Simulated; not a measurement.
An input:

```yaml
crystal:
  lattice:
    - [3.7500104491, 0.0, 0.0]
    - [-1.8750052246, 3.2476043134, 0.0]
    - [0.0, 0.0, 6.0923218928]
  atoms:
    - { symbol: Tm, position: [0.3333333333, 0.6666666667, 0.25], spin: 1.144, spin_axis: [0, 0, 1] }
    - { symbol: Tm, position: [0.6666666667, 0.3333333333, 0.75], spin: 1.144, spin_axis: [0, 0, 1] }
hamiltonian:
  xc: revpbe
  pseudopotentials:
    kind: paw_fr
    paw:
      Tm: "pseudopotentials/Tm.paw"
basis:
  ecutwfc: 420
  fft_grid_basis: typed
kpoints:
  mp_grid: { grid: [10, 10, 5], shift: [0, 0, 0] }
magnetization:
  noncollinear: true
  spin_orbit: true
scf:
  occupations: { method: fermi_dirac, width: 0.05 }
```

Terminal output

```
band count auto-derived: 60 (N_el = 46.0; filled up to band 46; 56 by the electrons, moments and atoms)
Engine: dft, x86_64-unknown-linux-gnu
Pseudopotentials: kind: paw_fr
Pseudopotential: Tm, paw_fr, valence charge 23, recommended cutoff 420 eV (normal) 
Functional definition: revPBE
  parameter kappa = 1.245
  parameter beta = 0.06672455060314922
  exchange = pbe_x(kappa = kappa, mu = beta*pi^2/3)
  correlation = pbe_c(beta = beta)
Crystal: 2 atoms, lattice volume = 74.196 Å³
Basis set: ecut = 420 eV, 1449 PW (Γ)
Bands: 60, of which v1, the nominal top of the filled ones, is band 46 counted from 1 (45 counted from 0)
Symmetry: 12 space group operations + 12 with time reversal
Magnetic group: BNS 194.270 (UNI 1500), of the structure as read, at distance tolerance 4.2e-5 Å
k-points: 42 of 500 (time reversal used)
Projection manifold: j_resolved (fully-relativistic pseudo-atomic orbitals)
Non-local potential: Tm, projectors of the file, l = 0: 3, l = 1: 4, l = 2: 4, l = 3: 6
PAW form: soft (Blöchl's): semilocal exchange-correlation on the pseudo side does not see the compensation charge
PAW frozen core: Tm, regenerated for the run's functional, and the local potential with it (the file was generated under x = pbe(κ = 0.804, μ = 0.2195149727645171), c = pbe(β = 0.06672455060314922))
PAW one-centre angular grid: Tm, 590 points (default); XC on 64 Gauss nodes
Initial density: superposition of atomic densities (chi_scale 0.1, normalization cell)
Starting moments: Σ|m| = 2.288 μB on 2 of 2 sites
Initial wavefunctions: pseudopotential atomic-orbital guess
Functional: x = revpbe(κ = 1.245, μ = 0.2195149727645171), c = pbe(β = 0.06672455060314922)
SCF iter   1: F=—  HF=-25870.314741 eV  |F-HF|=—  |Δ(HF+E_count)|=         —  Δρ=7.33e-2  dr2=1.22e-1  dr2_m=9.70e-1  ethr=3.10e-3  |M|=2.35e0 ∫|m|=2.39e0 μB  |m|>n=0.0e0 m-floor=0.0e0 τ_xc=1.6e-15 mc-row=0.0e0  β_m=0.30  ⟨swp⟩=7.6  Hψ=13143  notcnv=0  defer=11
Mixer restart at iter 1: flushing history
spin=Noncollinear: Kerker preconditioning applied to the charge; magnetization (m_x, m_y, m_z) channels mix plain (no charge-response kernel on spin).
SCF iter   2: F=—  HF=-25870.444210 eV  |F-HF|=—  |Δ(HF+E_count)|=   1.29e-1  Δρ=5.52e-2  dr2=6.62e-2  dr2_m=5.50e-1  ethr=2.66e-4  |M|=2.34e0 ∫|m|=2.38e0 μB  |m|>n=0.0e0 m-floor=0.0e0 τ_xc=8.0e-4 mc-row=0.0e0  β_m=0.65  ⟨swp⟩=3.1  Hψ=5320  notcnv=0  defer=124
SCF iter   3: F=—  HF=-25870.361435 eV  |F-HF|=—  |Δ(HF+E_count)|=   8.28e-2  Δρ=6.49e-3  dr2=2.52e-2  dr2_m=1.57e-3  ethr=1.44e-4  |M|=2.20e0 ∫|m|=2.31e0 μB  |m|>n=0.0e0 m-floor=0.0e0 τ_xc=8.0e-4 mc-row=0.0e0  β_m=0.52  ⟨swp⟩=4.2  Hψ=6517  notcnv=0  defer=124
...
SCF iter  24: F=-25870.467616 eV  HF=-25870.467616 eV  |F-HF|=2.79e-8  |Δ(HF+E_count)|=   8.60e-7  Δρ=1.12e-5  dr2=6.14e-8  dr2_m=7.38e-9  ethr=1.57e-10  |M|=1.78e0 ∫|m|=2.04e0 μB  |m|>n=0.0e0 m-floor=0.0e0 τ_xc=2.2e-3 mc-row=0.0e0  ⟨swp⟩=4.9  Hψ=11830  notcnv=0
SCF 1 converged in 24 iterations: F = -25870.467616 eV  dr2 = 6.14e-8
SCF converged after 24 iterations
Magnetization: |M| = 1.7838 μB,  M = (+0.0000, -0.0000, +1.7838) μB
Absolute magnetization: 2.3023 μB (∫|m|, with the PAW one-centre terms)
  site 0: m = (-0.0000, -0.0000, +0.9029) μB, |m| = 0.9029 μB  (R = 1.54 Å)
  site 1: m = (+0.0000, +0.0000, +0.9029) μB, |m| = 0.9029 μB  (R = 1.54 Å)
Free energy (F): -25870.467616 eV
Harris-Foulkes:  -25870.467616 eV  (|F-HF|=2.79e-8)
Internal energy: -25870.349224 eV  (E = F + TS)
E sigma→0 (E₀):  -25870.408420 eV
Entropy (-TS):   -0.118392 eV (-59.196 meV/atom)
Fermi energy:    10.039675 eV
--- Per-component energies (eV) ---
  E_band       = -65.944212
  E_kinetic    = 700.021719
  E_local      = -12861.321821  (includes V_loc(G=0)·N_el)
  E_nonlocal   = 3003.141377
  E_hartree    = 5400.843776
  E_xc         = -329.924566
  E_vxc        = -386.950696  (∫ρ·V_xc dr)
  E_paw        = -15186.442517  (= ΣΔE_a)
  E_vpaw       = -1322.557874  (= ΣTr[D̂ρ^β])
  E_aug_tail   = -0.000015  (compensation charges beyond the density's cutoff)
  E_ewald      = -6596.462712
  E_core_change = -0.204464  (= ΣΔE_core)
  E_smearing   = -0.118392  (= −TS)
  E_closure    = 0.000000  (closes the sum)
  Σ components = -25870.467616   (vs F -25870.467616, Δ=0.00e0)
--- Band table (eV; the first three rows and the last of 42) ---
  k-point 0: bands = ["-40.6328", "-40.6159", "-40.2411", "-40.2235", "-18.0741", "-17.9915", "-17.8704", "-17.7798", "-12.3915", "-12.1994", "-12.1463", "-12.1126", "-12.0909", "-11.9018", "-11.8986", "-11.8416", "5.0132", "5.0156", "7.9487", "7.9696", "8.0470", "8.0576", "8.0783", "8.0846", "8.2055", "8.2320", "8.2908", "8.3214", "8.4030", "8.4295", "8.6585", "8.6604", "9.0318", "9.0341", "9.2360", "9.2463", "9.2737", "9.2967", "9.5024", "9.5116", "9.6816", "9.7038", "9.7633", "9.8267", "10.0099", "10.0228", "10.1498", "10.1893", "10.3461", "10.3548", "12.4967", "12.5583", "12.6079", "12.6845", "12.7270", "12.7791", "13.0373", "13.1093", "13.3088", "13.3647"]
  k-point 1: bands = ["-40.6312", "-40.6175", "-40.2394", "-40.2252", "-18.0661", "-17.9994", "-17.8617", "-17.7884", "-12.3661", "-12.1724", "-12.1411", "-12.1406", "-12.0963", "-11.9317", "-11.8932", "-11.8471", "5.2396", "5.2426", "7.7544", "7.7556", "7.9502", "7.9673", "8.0582", "8.0647", "8.0790", "8.0841", "8.2923", "8.3166", "8.4062", "8.4278", "8.6560", "8.6585", "9.0331", "9.0351", "9.2373", "9.2426", "9.2745", "9.2924", "9.5030", "9.5122", "9.6825", "9.6996", "9.7814", "9.8276", "10.0118", "10.0172", "10.1553", "10.1880", "10.5666", "10.5924", "12.3547", "12.4163", "12.4319", "12.4881", "12.6484", "12.6827", "12.8865", "12.9514", "13.1211", "13.1746"]
  k-point 2: bands = ["-40.6270", "-40.6218", "-40.2350", "-40.2296", "-18.0455", "-18.0200", "-17.8390", "-17.8110", "-12.2985", "-12.2124", "-12.1273", "-12.1101", "-12.1003", "-12.0084", "-11.8790", "-11.8614", "5.8797", "5.8837", "6.8073", "6.8107", "7.9549", "7.9615", "8.0595", "8.0605", "8.0807", "8.0827", "8.2973", "8.3063", "8.4141", "8.4225", "8.6564", "8.6580", "9.0356", "9.0364", "9.2400", "9.2416", "9.2774", "9.2836", "9.5077", "9.5117", "9.6855", "9.6915", "9.8058", "9.8229", "10.0158", "10.0177", "10.1684", "10.1814", "11.0869", "11.1280", "11.7519", "11.8073", "12.4231", "12.4753", "12.6025", "12.6107", "12.6530", "12.6584", "12.7969", "12.8450"]
  k-point 41: bands = ["-40.6129", "-40.6122", "-40.2204", "-40.2197", "-18.0938", "-18.0906", "-17.8831", "-17.8796", "-12.3998", "-12.3279", "-12.2947", "-12.2272", "-12.1715", "-12.0923", "-12.0709", "-11.9910", "7.9402", "7.9460", "8.0574", "8.0627", "8.0706", "8.0781", "8.3223", "8.3252", "8.3861", "8.3971", "8.6431", "8.6492", "8.9812", "9.0046", "9.1967", "9.2265", "9.2898", "9.3115", "9.3465", "9.3793", "9.4423", "9.5591", "9.5707", "9.7173", "9.7281", "9.7808", "9.7895", "9.8459", "10.0039", "10.0456", "10.0972", "10.1186", "10.2069", "10.2351", "10.4728", "10.5142", "10.6255", "10.6622", "10.9456", "10.9629", "13.0382", "13.1146", "13.8095", "13.8859"]
```

Open f shells have many self-consistent states, so the state found may not be the lowest.

Timing: the run behind this (2 atoms in its input) took 56 s (wall time) on 4 threads (processor not recorded). The program was a development build.
